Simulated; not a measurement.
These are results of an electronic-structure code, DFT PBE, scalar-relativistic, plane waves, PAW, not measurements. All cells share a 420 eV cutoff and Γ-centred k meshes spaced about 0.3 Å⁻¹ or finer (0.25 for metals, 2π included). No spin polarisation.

All energies are static (0 K, no zero-point motion).

Two relaxed structures of MgCd₂S₃:

A. Space group I-4m2 (No. 119), tetragonal, a = 4.142 Å, c = 17.479 Å. Around Mg lie 4 S at 2.48 Å; Cd has 4 S at 2.56 Å; S on a site of symmetry 2mm is surrounded by 2 Mg at 2.48 Å and 2 Cd at 2.56 Å; S on a site of symmetry -4m2 is surrounded by 4 Cd at 2.56 Å.

B. Space group Imm2 (No. 44), orthorhombic, a = 4.141 Å, b = 12.402 Å, c = 5.838 Å. Mg has 4 S at 2.47–2.48 Å; Cd is surrounded by 4 S at 2.56–2.57 Å; S on a site of symmetry mm2 has 2 Mg at 2.48 Å and 2 Cd at 2.57 Å; around S on a site of symmetry m lie 1 Mg at 2.47 Å and 3 Cd at 2.56 Å.

Problem. Which arrangement of the elements on these sites is preferred, and by what margin?

Solution. They are level within the accuracy (under 1 meV/atom apart). The two share one framework of sites and differ in which element sits where. A has Mg and Cd ordered on zinc blende sites, space group I-4m2 (No. 119), 25.0 Å³/atom and a gap of 1.66 eV on its mesh; B has Mg and Cd ordered on zinc blende sites, space group Imm2 (No. 44), 25.0 Å³/atom and a gap of 1.69 eV. Counting S atoms around Cd and Mg (those within 1.25 times the shortest such distance or 1.15 times the sum of covalent radii, 1.27 where that leaves under three), A and B both have Mg 4, Cd 4. Both come from trial cells of a structure search.

Kohn–Sham gaps at this level usually fall short of measured ones. With atoms moved at random, A and B came back.

Of two of the runs behind this (PBE cell relaxation; inputs of 6 atoms), the shorter needed 4.5 min of wall time and the longer 5.1 min, on one thread of AMD EPYC (Zen 3). Launch command: `dft run input.yaml --threads 1 --pin off --max-ram 2560MiB --backend cpu --events-out ev --progress --plain --runs-dir out`. The hosts were shared, so the times are rough. The program was a development build.
